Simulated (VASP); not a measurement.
# CdSe (F-43m) in VASP: a series of runs

One crystal, CdSe, is run at these levels: PBEsol; tasks: relaxation of cell and atoms, single point.

All numbers are computed with VASP 6.6.1; they aren't measurements. Logs are shortened: lines on timing, memory, paths and dates and some standing lists are left out, and cuts for length are marked.

**1. The structure**

Symmetry: F-43m, No. 216, cubic system. Conventional cell: a = 6.141 Å, b = 6.141 Å, c = 6.141 Å, α = 90.00°, β = 90.00°, γ = 90.00°. Around Cd (site symmetry -43m) lie 4 Se at 2.66 Å. Se (site symmetry -43m) has 4 Cd at 2.66 Å as nearest neighbours.

The cell was built by a generator and needn't be a form met in nature.

**2. Relaxation of cell and atoms, PBEsol**

Contents of INCAR:

```
SYSTEM = CdSe
ALGO     = Fast           ! electronic algorithm
EDIFF    = 1E-6           ! SCF threshold, eV
EDIFFG   = -0.005         ! ionic threshold
ENCUT    = 600            ! plane-wave cutoff, eV
GGA      = PS             ! functional
IBRION   = 2              ! ionic algorithm
ISIF     = 3              ! what is computed and relaxed
ISMEAR   = 0              ! smearing method
LASPH    = .True.         ! aspherical terms in the spheres
LCHARG   = .False.        ! write CHGCAR
LREAL    = .False.        ! projectors in reciprocal space
LWAVE    = .False.        ! write WAVECAR
NELM     = 100            ! most SCF steps
NSW      = 100            ! ionic steps
PREC     = Accurate       ! precision mode
SIGMA    = 0.02           ! smearing width, eV
```

Contents of KPOINTS:

```
k-points
0
Gamma
  10 10 10
  0 0 0
```

Contents of POSCAR:

```
CdSe
1.0
    0.0000000000      3.0702712000      3.0702712000
    3.0702712000      0.0000000000      3.0702712000
    3.0702712000      3.0702712000      0.0000000000
Cd Se
1 1
Direct
    0.0000000000      0.0000000000      0.0000000000
    0.2500000000      0.2500000000      0.2500000000
```

Potentials or basis: VASP PAW PBE potentials, release 64 (Cd, Se).

The run is started by

```sh
cat potpaw_PBE.64/Cd/POTCAR potpaw_PBE.64/Se/POTCAR > POTCAR
mpirun -np 1 vasp_std > vasp.out
```

OUTCAR:

```text
SYSTEM = CdSe
   EDIFF = 1E-6
   EDIFFG = -0.005
   ENCUT = 600
   GGA = PS
   IBRION = 2
   ISIF = 3
   ISMEAR = 0
   LASPH = .True.
   LREAL = .False.
   NELM = 100
   NSW = 100
   PREC = Accurate

 ion  position               nearest neighbor table
   1  0.000  0.000  0.000-   2 2.66   2 2.66   2 2.66   2 2.66
   2  0.250  0.250  0.250-   1 2.66   1 2.66   1 2.66   1 2.66

  LATTYP: Found a face centered cubic cell.
 ALAT       =     6.1405424000

  Lattice vectors:

 A1 = (   0.0000000000,   3.0702712000,   3.0702712000)
 A2 = (   3.0702712000,   0.0000000000,   3.0702712000)
 A3 = (   3.0702712000,   3.0702712000,   0.0000000000)

Analysis of symmetry for initial positions (statically):
=====================================================================
 Subroutine PRICEL returns:
 Original cell was already a primitive cell.

 Routine SETGRP: Setting up the symmetry group for a
 face centered cubic supercell.

 Subroutine GETGRP returns: Found 24 space group operations
 (whereof 24 operations were pure point group operations)
 out of a pool of 48 trial point group operations.

The static configuration has the point symmetry T_d .

Analysis of symmetry for dynamics (positions and initial velocities):
=====================================================================
 Subroutine PRICEL returns:
 Original cell was already a primitive cell.

 Routine SETGRP: Setting up the symmetry group for a
 face centered cubic supercell.

 Subroutine GETGRP returns: Found 24 space group operations
 (whereof 24 operations were pure point group operations)
 out of a pool of 48 trial point group operations.

The dynamic configuration has the point symmetry T_d .

 Subroutine INISYM returns: Found 24 space group operations
 (whereof 24 operations are pure point group operations),
 and found     1 'primitive' translations

----------------------------------------------------------------------------------------

                                     Primitive cell

  volume of cell :      57.8842

  direct lattice vectors                    reciprocal lattice vectors
     0.000000000  3.070271200  3.070271200    -0.162852063  0.162852063  0.162852063
     3.070271200  0.000000000  3.070271200     0.162852063 -0.162852063  0.162852063
     3.070271200  3.070271200  0.000000000     0.162852063  0.162852063 -0.162852063

  length of vectors
     4.342019171  4.342019171  4.342019171     0.282068048  0.282068048  0.282068048

  position of ions in fractional coordinates (direct lattice)
     0.000000000  0.000000000  0.000000000
     0.250000000  0.250000000  0.250000000

  ion indices of the primitive-cell ions
   primitive index   ion index
                 1           1
                 2           2

----------------------------------------------------------------------------------------

 KPOINTS: k-points

Automatic generation of k-mesh.
 Grid dimensions read from file:
 generate k-points for:   10   10   10

 Generating k-lattice:

  Cartesian coordinates                     Fractional coordinates (reciprocal lattice)
    -0.016285206  0.016285206  0.016285206     0.100000000  0.000000000  0.000000000
     0.016285206 -0.016285206  0.016285206     0.000000000  0.100000000  0.000000000
     0.016285206  0.016285206 -0.016285206     0.000000000  0.000000000  0.100000000

  Length of vectors
     0.028206805  0.028206805  0.028206805

  Shift w.r.t. Gamma in fractional coordinates (k-lattice)
     0.000000000  0.000000000  0.000000000

 Subroutine IBZKPT returns following result:
 ===========================================

 Found     47 irreducible k-points:

 Following reciprocal coordinates:
            Coordinates               Weight
  0.000000  0.000000  0.000000      1.000000
  0.100000  0.000000  0.000000      8.000000
  0.200000  0.000000  0.000000      8.000000
  0.300000  0.000000  0.000000      8.000000
  0.400000  0.000000  0.000000      8.000000
  0.500000  0.000000  0.000000      4.000000
[... 16 lines left out ...]
  0.300000  0.300000  0.000000      6.000000
  0.400000  0.300000  0.000000     24.000000
 [... further k-points ...]
   k-points           NKPTS =     47   k-points in BZ     NKDIM =     47   number of bands    NBANDS=     13
   number of dos      NEDOS =    301   number of ions     NIONS =      2
   total plane-waves  NPLWV =  46656
   dimension x,y,z NGX =    36 NGY =   36 NGZ =   36
   dimension x,y,z NGXF=    72 NGYF=   72 NGZF=   72
   ions per type =               1   1
   NGX,Y,Z   is equivalent  to a cutoff of  13.78, 13.78, 13.78 a.u.
   NGXF,Y,Z  is equivalent  to a cutoff of  27.57, 27.57, 27.57 a.u.
 SYSTEM =  CdSe
   PREC   = accura    normal or accurate (medium, high low for compatibility)
   ISTART =      0    job   : 0-new  1-cont  2-samecut
   ICHARG =      2    charge: 1-file 2-atom 10-const
   ISPIN  =      1    spin polarized calculation?
   LNONCOLLINEAR =      F non collinear calculations
   LSORBIT =      F    spin-orbit coupling
   LASPH  =      T    aspherical Exc in radial PAW
   ENCUT  =  600.0 eV  44.10 Ry    6.64 a.u.   8.67  8.67  8.67*2*pi/ulx,y,z
   NELM   =    100;   NELMIN=  2; NELMDL= -5     # of ELM steps
   EDIFF  = 0.1E-05   stopping-criterion for ELM
   LREAL  =      F    real-space projection
   EDIFFG = -.5E-02   stopping-criterion for IOM
   NSW    =    100    number of steps for IOM
   IBRION =      2    ionic relax: 0-MD 1-quasi-New 2-CG
   NFREE  =      1    steps in history (QN), initial steepest desc. (CG)
   ISIF   =      3    stress and relaxation
   ISYM   =      2    0-nonsym 1-usesym 2-fastsym
   POTIM  = 0.5000    time-step for ionic-motion
   TEBEG  =    0.0;   TEEND  =   0.0 temperature during run
   PSTRESS=    0.0 pullay stress
   NELECT =      18.0000    total number of electrons
   NUPDOWN=      -1.0000    fix difference up-down
   EMIN   =  10.00;   EMAX   =-10.00  energy-range for DOS
   EFERMI =   0.00;   METHOD = LEGACY
   ISMEAR =     0;   SIGMA  =   0.02  broadening in eV -4-tet -1-fermi 0-gaus
   EFERMI_NEDOS =   21; number of points for ismear=-14 and -15
   IALGO  =     68    algorithm
   IMIX   =      4    mixing-type and parameters
     AMIX     =   0.40;   BMIX     =  1.00
     AMIX_MAG =   1.60;   BMIX_MAG =  1.00
  volume/ion in A,a.u.               =      28.94       195.31
  Fermi-wavevector in a.u.,A,eV,Ry     =   1.109121  2.095935 16.737199  1.230149
  Thomas-Fermi vector in A             =   2.245657
   LORBIT       =      0    0 simple, 1 ext, 2 COOP (PROOUT), +10 PAW based schemes
   GGA     = PS    functional components
   LHFCALC =     F    Hartree Fock is set to
   AEXX    =    0.0000 exact exchange contribution
   IVDW    =     0    specifies the selected vdW correction
   LEPSILON=     F    determine dielectric tensor
   LRPA    =     F    only Hartree local field effects (RPA)
 conjugate gradient relaxation of ions
 non-spin polarized calculation
 RMM-DIIS sequential band-by-band and
 Gauss-broadening in eV      SIGMA  =   0.02
  energy-cutoff  :      600.00
  volume of cell :       57.88
 maximum number of plane-waves:      1964
   NGX = 17   NGY = 17   NGZ = 17

--------------------------------------- Ionic step        1  -------------------------------------------

 number of electron      17.9999997 magnetization

 Free energy of the ion-electron system (eV)
  ---------------------------------------------------
  ext. energy  EPLUGINS =         0.00000000
  ---------------------------------------------------
  free energy    TOTEN  =        -6.17357621 eV

  energy without entropy =       -6.17357621  energy(sigma->0) =       -6.17357621

------------------------ aborting loop because EDIFF is reached ----------------------------------------

  FORCE on cell =-STRESS in cart. coord.  units (eV):
  Direction    XX          YY          ZZ          XY          YZ          ZX
  --------------------------------------------------------------------------------------
  -------------------------------------------------------------------------------------
  Total       -0.4177617     -0.4177617     -0.4177617      0.0000000     -0.0000000      0.0000000
  in kB      -11.5632264    -11.5632264    -11.5632264      0.0000000     -0.0000000      0.0000000
  external PRESSURE =     -11.5632264 kB  Pullay stress =       0.0000000 kB
[... 57 lines left out ...]
  energy  without entropy=       -6.1780660109  energy(sigma->0) =       -6.17806601

--------------------------------------- Ionic step        3  -------------------------------------------

 number of electron      17.9999998 magnetization

 Free energy of the ion-electron system (eV)
  ---------------------------------------------------
  ext. energy  EPLUGINS =         0.00000000
  ---------------------------------------------------
  free energy    TOTEN  =        -6.17851424 eV

  energy without entropy =       -6.17851424  energy(sigma->0) =       -6.17851424

 E-fermi :   0.8644     XC(G=0):  -9.0764

 val. band max:        0.7712971268   @ k =   0.0000   0.0000   0.0000
 cond. band min:       1.2445524662   @ k =   0.0000   0.0000   0.0000
 fundamental gap:      0.4732553394
 Fermi energy:         0.8643977137

 k-point     1 :       0.0000    0.0000    0.0000
  band No.  band energies     occupation
      1     -11.8244      2.00000
      2      -7.1247      2.00000
      3      -7.1247      2.00000
      4      -7.1247      2.00000
      5      -6.7488      2.00000
      6      -6.7488      2.00000
      7       0.7713      2.00000
      8       0.7713      2.00000
      9       0.7713      2.00000
     10       1.2446      0.00000
     11       6.6264      0.00000
     12       6.6264      0.00000
     13       6.6264      0.00000
[... 353 lines left out ...]
 k-point    24 :       0.4000    0.3000    0.0000
  band No.  band energies     occupation
      1     -11.4270      2.00000
      2      -6.9582      2.00000
      3      -6.9297      2.00000
      4      -6.8846      2.00000
      5      -6.7043      2.00000
      6      -6.5903      2.00000
      7      -2.7675      2.00000
      8      -0.8894      2.00000
      9      -0.7225      2.00000
     10       4.2502      0.00000
     11       4.7622      0.00000
     12       8.2184      0.00000
     13       9.2906      0.00000

 [... further k-points ...]
[... 5 lines left out ...]
  --------------------------------------------------------------------------------------
  -------------------------------------------------------------------------------------
  Total        0.0098064      0.0098064      0.0098064      0.0000000      0.0000000     -0.0000000
  in kB        0.2778906      0.2778906      0.2778906      0.0000000      0.0000000     -0.0000000
  external PRESSURE =       0.2778906 kB  Pullay stress =       0.0000000 kB
[... 17 lines left out ...]
  FREE ENERGIE OF THE ION-ELECTRON SYSTEM (eV)
  ---------------------------------------------------
  free  energy   TOTEN  =        -6.1785142444 eV

  energy  without entropy=       -6.1785142444  energy(sigma->0) =       -6.17851424

 reached required accuracy - stopping structural energy minimisation
```

Wall time 2 min (1 thread of AMD EPYC 7R43 (Zen 3), shared host); peak memory 0.2 GiB.

Results:

```
Free energy                            : -6.1785 eV
Relaxed volume                         : 28.27 Å³/atom
Relaxed cell                           : a = 4.308 Å, b = 4.308 Å, c = 4.308 Å, α = 60.00°, β = 60.00°, γ = 60.00°
Space group after relaxing (to 0.05 Å) : F-43m (No. 216)
Energy gained by relaxing              : 2.5 meV/atom
Ionic steps                            : 3
Pressure after relaxing                : 0.0 GPa
Band gap on the k mesh                 : 0.47 eV, direct
```

The path:
```tsv
step	energy change (eV)	largest force (eV/Å)	pressure (GPa)	volume (Å³)
1	0.0000	0.0000	-1.16	57.88
2	-0.0045	0.0000	0.35	56.15
3	-0.0049	0.0000	0.03	56.54
```

Final structure:
```
CELL_PARAMETERS angstrom
0.00000 3.04630 3.04630
3.04630 0.00000 3.04630
3.04630 3.04630 0.00000
ATOMIC_POSITIONS crystal
Cd 0.00000 0.00000 0.00000
Se 0.25000 0.25000 0.25000
```

Caveat: the PAW data sets were made with another functional, which shifts forces and pressure a little. A hybrid or GW would open this gap; PBEsol tends to underestimate it.

[end of part 1 of 2]
